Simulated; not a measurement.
## Bi started on an O site in wurtzite ZnO, 96 atoms, charge −1

All numbers come from an electronic-structure code (PAW, plane waves, no spin–orbit coupling) at the single k point (¼, ¼, ¼) without its symmetry partners. The atoms were relaxed with PBEsol in a fixed cell; other functionals are single points on those atoms unless said otherwise. The valence top and gap of the host come from its small cell on a dense mesh, with the band extrema sought between the mesh points, lined up by the mean potential, PBEsol gap 0.70 eV, HSE06 (atoms relaxed with HSE06) gap 2.53 eV. The charge correction uses an assumed dielectric constant of 8.3.

Cell: a = 9.690 Å, b = 11.189 Å, c = 10.429 Å, α = 90.00°, β = 90.00°, γ = 90.00°.

Nearest atoms after relaxation, from the placed atom (for vacancies from the middle of the vacant sites): Zn at 2.49 Å, Zn at 2.50 Å, Zn at 2.51 Å, Zn at 2.53 Å, O at 3.28 Å, Zn at 3.29 Å, O at 3.31 Å, O at 3.31 Å.

Chemical potentials μ are those of reference phases of the elements at zero temperature by the same functional (the usual solids, diamond for C, grey Sn, and the molecules H2, N2, O2, F2, Cl2, Br2 and S8).

```csv
functional,E(defect) − E(host) − Σ nμ + q·E_VBM (eV),monopole (eV),alignment (eV),formation energy at E_F = VBM (eV),moment (μB),"wall time, shared host"
PBEsol,8.73,0.24,-0.20,8.77,0 (no spin),15 s on NVIDIA GB300 (relaxation)
HSE06 (atoms relaxed with HSE06),10.81,0.24,-0.18,10.87,0 (no spin),100 s on NVIDIA GB300 (relaxation)
```

HSE06 (atoms relaxed with HSE06) one-electron levels near the gap (the ten most localised at most), from the host's valence top, not corrected for the charge's images:

| level (eV) | spin | filling | atoms sharing it | element of the atom with most weight |
| --- | --- | --- | --- | --- |
| -0.30 | both | 2.00 | 68.1 | spread |
| -0.28 | both | 2.00 | 64.2 | spread |
| -0.24 | both | 2.00 | 67.9 | spread |
| -0.10 | both | 2.00 | 71.5 | spread |
| -0.02 | both | 2.00 | 67.7 | spread |
| 1.86 | both | 2.00 | 7.4 | Bi |
| 1.95 | both | 2.00 | 6.3 | Bi |
| 2.10 | both | 2.00 | 6.4 | Bi |

The charge may sit partly in a band of the host, at the cell's one k point and not at the band edge; then the formation energy is too high and the charge correction doesn't apply as it stands.

All elements are taken at their own reference at once; growth conditions shift these energies, within the limits that competing phases set.

One k point and a cell of this size can leave errors of several tenths of an eV in such numbers.
